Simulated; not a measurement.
# Two runs on LiH

The cell was built from the zincblende type and relaxed in the same program, and has space group F-43m; it needn't be a known or the stable phase.

First run: DFT, PBE, all-electron LAPW, scalar-relativistic.

Command: `dft run input.yaml --threads 1 --pin off --max-ram 2048MiB --backend cpu --events-out ev --progress --plain --runs-dir out` The run took 3.2 s on 1 thread of Intel(R) Xeon(R) 6975P-C (Granite Rapids) (shared host).

```yaml
crystal:
  lattice:
    - [0.0, 2.1448521955, 2.1448521955]
    - [2.1448521955, 0.0, 2.1448521955]
    - [2.1448521955, 2.1448521955, 0.0]
  atoms:
    - { symbol: Li, position: [0.0, 0.0, 0.0] }
    - { symbol: H, position: [0.25, 0.25, 0.25] }
kpoints:
  mp_grid: { grid: [13, 13, 13] }
  band_path:
    path:
      - [0.0, 0.0, 0.0]
      - [-0.5, -0.5, 0.0]
      - [-0.375, -0.375, 0.25]
      - [-0.375, 0.0, 0.375]
      - [0.0, 0.0, 0.0]
      - [0.0, 0.0, 0.5]
      - [-0.5, -0.25, 0.25]
      - [-0.5, -0.5, 0.0]
    npoints: 14
scf:
  occupations: { method: fermi_dirac, width: 0.05 }
hamiltonian:
  xc: pbe
  pseudopotentials: { kind: all_electron, lapw: { basis_error: 0.00025 } }
output:
  forces: true
  stress: true
  eigenvalues: true
  populations: true
  dos: { projected: true, de: 0.2, e_range: [-14, 8] }
```

Result: converged; pressure -0.05 GPa; gap on the k mesh 4.33 eV (the mesh can miss the band edges); 5 SCF iterations.

The input is then changed:

```diff
@@ -5,6 +5,6 @@
     - [2.1448521955, 2.1448521955, 0.0]
   atoms:
-    - { symbol: Li, position: [0.0, 0.0, 0.0] }
-    - { symbol: H, position: [0.25, 0.25, 0.25] }
+    - { symbol: Li, position: [0.0, 0.0, 0.0], spin: 1.0 }
+    - { symbol: H, position: [0.25, 0.25, 0.25], spin: 2.0 }
 kpoints:
   mp_grid: { grid: [13, 13, 13] }
@@ -23,5 +23,5 @@
   occupations: { method: fermi_dirac, width: 0.05 }
 hamiltonian:
-  xc: pbe
+  xc: r2scan
   pseudopotentials: { kind: all_electron, lapw: { basis_error: 0.00025 } }
 output:
@@ -30,4 +30,7 @@
   eigenvalues: true
   populations: true
-  dos: { projected: true, de: 0.2, e_range: [-14, 8] }
+basis:
+  xc_grid: 1
+magnetization:
+  spin_polarized: true
```

**Question.** Predict the outcome of the changed run.

**Answer.** It converged; pressure 0.06 GPa; moment 0.00 μB; 16 SCF iterations.
